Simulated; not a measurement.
# BeH2 (P1)

These are results of DFT PBE, scalar-relativistic, plane waves, PAW, not measurements.

Cutoff 420 eV; k points 6×6×6 on the computed 12-atom cell (Γ-centred); Gaussian smearing, width 0.02 eV; no spin polarisation.

The structure is relaxed at this level of theory with its symmetry kept, and needn't be the ground state of this composition.

```
Be H
1.0
     4.45903   -0.03229    0.01454
    -0.74712    4.71022    0.01746
     0.00641   -2.00074    5.20066
Be H
4 8
Direct
  0.68767 0.78429 0.74880
  0.94395 0.29993 0.78725
  0.84107 0.89438 0.36534
  0.31495 0.71898 0.03739
  0.77116 0.54600 0.83119
  0.81884 0.08911 0.90457
  0.74519 0.67029 0.47936
  0.36760 0.79599 0.80528
  0.97188 0.20088 0.51761
  0.22996 0.39360 0.93999
  0.57651 0.87853 0.21446
  0.08818 0.85275 0.20093
```

* Space group: P1 (No. 1)
* Volume per atom: 9.11 Å³
* Formation energy from the elements' standard states (uncorrected): +0.005 eV/atom
* Kohn–Sham band gap: 4.49 eV, indirect from (0.385, -0.109, -0.458) to X
* Orbital (Löwdin) character of the top 1 eV of the valence band: H 1s 91 %, unprojected 8 %
* Electron masses at the edge by direction of the standard setting (m_e; one valley, along these axes only; no spin-orbit coupling): x: 0.82; y: 0.59; z: 1.4
* Hole masses at the edge by direction of the standard setting (m_e; one valley, along these axes only; no spin-orbit coupling): x: 3.4; y: 4.3; z: 0.66

The cell was found from a structure generator's guess, not taken from experiment. Kohn–Sham gaps at this level usually fall short of measured ones.

Wall-clock times with 12 atoms in the input, where recorded: PBE cell relaxation, 48 s; PBE single point, 3 min. They ran on one thread of Arm Neoverse V1. Launch command: `dft run input.yaml --threads 1 --pin off --max-ram 2560MiB --backend cpu --events-out ev --progress --plain --runs-dir out`. Each time covers all that its run computed. The hosts were shared, so the times are rough. The program was a development build.
